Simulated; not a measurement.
Input

```yaml
crystal:
  lattice:
    - [5.2470173225, 0.0, 0.0]
    - [-2.6235086612, 4.5440502954, 0.0]
    - [0.0, 0.0, 3.1289204907]
  atoms:
    - { symbol: Sb, position: [0.0, 0.0, 0.0] }
    - { symbol: Sb, position: [0.3333333333, 0.6666666667, 0.5] }
    - { symbol: Sb, position: [0.6666666667, 0.3333333333, 0.5] }
hamiltonian:
  xc: rpbe
  pseudopotentials:
    kind: paw
    paw:
      Sb: "pseudopotentials/Sb.paw"
basis:
  ecutwfc: 420
  fft_grid_basis: typed
kpoints:
  mp_grid: { grid: [8, 8, 11], shift: [0, 0, 0] }
magnetization:
  spin_polarized: false
scf:
  occupations: { method: fermi_dirac, width: 0.1 }
  lower_state_search: "off"
output:
  stress: true
```

and its output:

```
Engine: dft, aarch64-unknown-linux-gnu
Pseudopotentials: kind: paw
Pseudopotential: Sb, paw, valence charge 15, recommended cutoff 420 eV (normal) 
Functional definition: RPBE
  parameter kappa = 0.804
  parameter beta = 0.06672455060314922
  exchange = rpbe_x(kappa = kappa, mu = beta*pi^2/3)
  correlation = pbe_c(beta = beta)
Crystal: 3 atoms, lattice volume = 74.602 Å³
Basis set: ecut = 420 eV, 1469 PW (Γ)
Bands: 27, of which v1, the nominal top of the filled ones, is band 23 counted from 1 (22 counted from 0)
Symmetry: 24 space group operations
Space group: P6/mmm (ITA 191), of the structure as read, at distance tolerance 4.2e-5 Å
k-points: 60 of 704
Non-local potential: Sb, projectors of the file, l = 0: 2, l = 1: 2, l = 2: 2, l = 3: 2
PAW form: soft (Blöchl's): semilocal exchange-correlation on the pseudo side does not see the compensation charge
PAW frozen core: Sb, regenerated for the run's functional, and the local potential with it (the file was generated under x = pbe(κ = 0.804, μ = 0.2195149727645171), c = pbe(β = 0.06672455060314922))
PAW one-centre angular grid: Sb, 590 points (default); XC on 64 Gauss nodes
Initial density: superposition of atomic densities (neutral atoms: chi_scale 0, normalization atom), corrected by the library's trained network
Initial wavefunctions: pseudopotential atomic-orbital guess
Functional: x = rpbe, c = pbe(β = 0.06672455060314922)
SCF iter   1: F=—  HF=-19478.524164 eV  |F-HF|=—  |Δ(HF+E_count)|=         —  Δρ=3.82e-3  dr2=1.16e-2  ethr=1.77e-3  ⟨swp⟩=6.0  Hψ=6903  notcnv=0
SCF iter   2: F=—  HF=-19478.520992 eV  |F-HF|=—  |Δ(HF+E_count)|=   3.17e-3  Δρ=1.83e-3  dr2=3.90e-3  ethr=2.57e-5  ⟨swp⟩=2.7  Hψ=3463  notcnv=0
SCF iter   3: F=—  HF=-19478.520585 eV  |F-HF|=—  |Δ(HF+E_count)|=   4.07e-4  Δρ=6.32e-4  dr2=3.82e-4  ethr=8.66e-6  ⟨swp⟩=1.7  Hψ=1690  notcnv=0
SCF iter   4: F=—  HF=-19478.520555 eV  |F-HF|=—  |Δ(HF+E_count)|=   3.04e-5  Δρ=1.16e-4  dr2=7.33e-6  ethr=8.49e-7  ⟨swp⟩=2.0  Hψ=1983  notcnv=0
SCF iter   5: F=—  HF=-19478.520556 eV  |F-HF|=—  |Δ(HF+E_count)|=   1.36e-6  Δρ=3.46e-5  dr2=1.03e-6  ethr=1.63e-8  ⟨swp⟩=3.0  Hψ=3084  notcnv=0
SCF iter   6: F=-19478.520556 eV  HF=-19478.520556 eV  |F-HF|=3.90e-8  |Δ(HF+E_count)|=   2.18e-8  Δρ=7.90e-6  dr2=4.35e-8  ethr=2.22e-10  ⟨swp⟩=3.0  Hψ=6853  notcnv=0
SCF 1 converged in 6 iterations: F = -19478.520556 eV  dr2 = 4.35e-8
SCF converged after 6 iterations
Free energy (F): -19478.520556 eV
Harris-Foulkes:  -19478.520556 eV  (|F-HF|=3.90e-8)
Internal energy: -19478.469330 eV  (E = F + TS)
E sigma→0 (E₀):  -19478.494943 eV
Entropy (-TS):   -0.051226 eV (-17.075 meV/atom)
Fermi energy:    12.995571 eV
--- Per-component energies (eV) ---
  E_band       = -374.981380
  E_kinetic    = 622.888980
  E_local      = -4118.849437  (includes V_loc(G=0)·N_el)
  E_nonlocal   = 1084.443677
  E_hartree    = 1903.646282
  E_xc         = -417.699725
  E_vxc        = -290.806492  (∫ρ·V_xc dr)
  E_paw        = -13751.217670  (= ΣΔE_a)
  E_vpaw       = -1479.967146  (= ΣTr[D̂ρ^β])
  E_aug_tail   = -0.000004  (compensation charges beyond the density's cutoff)
  E_ewald      = -4801.651970
  E_core_change = -0.029463  (= ΣΔE_core)
  E_smearing   = -0.051226  (= −TS)
  E_closure    = 0.000000  (closes the sum)
  Σ components = -19478.520556   (vs F -19478.520556, Δ=0.00e0)
--- Stress (GPa, compression-positive) ---
       10.021257      -0.000000       0.000000
       -0.000000      10.021257      -0.000000
        0.000000      -0.000000       7.352478
  P = ⅓ Tr σ = 9.1317 GPa (91.317 kbar)
```

Time and hardware: the RPBE equation of state behind this (3 atoms in its input) took 2.9 s of wall time on 2 threads (processor not recorded). The program was a development build.
